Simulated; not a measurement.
The elements of this relaxed trial crystal are hidden behind letters.

```
lattice vectors (Å)
   2.0855    1.2040   12.8752
  -2.0855    1.2040   12.8752
   0.0000   -2.4081   12.8752
fractional positions
X 0.4226 0.4226 0.4226
X 0.0000 0.0000 0.0000
X 0.1420 0.1420 0.1420
X 0.8580 0.8580 0.8580
X 0.5774 0.5774 0.5774
Z 0.7121 0.7121 0.7121
Z 0.2879 0.2879 0.2879
```

All numbers below come from DFT PBE, scalar-relativistic, plane waves, PAW. Plane waves to 420 eV, a 12×12×12 mesh through Γ for the 7-atom cell and 0.10 eV Gaussian smearing; no spin polarisation.

- Space group: R-3m (No. 166)
- Conventional cell: a = 4.171 Å, c = 38.626 Å
- Volume per atom: 27.71 Å³
- Density: 3.22 g/cm³
- Energy over the elements: −0.26 eV/atom
- Gap on the 12×12×12 mesh of the 7-atom cell: 0 eV (a metal)

Energies are uncorrected and count from the elements' standard states at the same level.

**Question.** X is an s-block element of period 3 and Z is a p-block element of period 5. Which elements are they?

**Answer.** X = Mg, Z = Te, so the formula is Mg5Te2. Density times volume gives a mean mass of 3.22 × 27.71/1.6605 = 53.7 u per atom, and this set has 53.8 u. Around Mg on a site of symmetry 3m lie 3 Te at 2.94 Å and 3 Mg at 3.16 Å; Mg on a site of symmetry -3m is surrounded by 6 Te at 2.98 Å; Te has 6 Mg at 2.94–2.98 Å; 1 more site not described. Other sets within the hints have nearly the same mass, so mass alone doesn't settle it; this one was computed.

These runs have no spin–orbit coupling, which can matter for Te. Symmetry constrained the relaxation, so the result can be a saddle point. Another cell of the same search, in P-1, lies 52 meV/atom lower, so this cell isn't the stable form at this level.

Cost: 3 of the runs behind this (PBE cell relaxation; inputs of 7 to 14 atoms) needed 70 s to 12 min of wall time each, on 1 to 4 threads of Intel Xeon at 2.7 GHz. Launch command of the longest: `dft run input.yaml --threads 1 --pin off --max-ram 2560MiB --backend cpu --events-out ev --progress --plain --runs-dir out`. The hosts were shared with other jobs. The program was a development build.
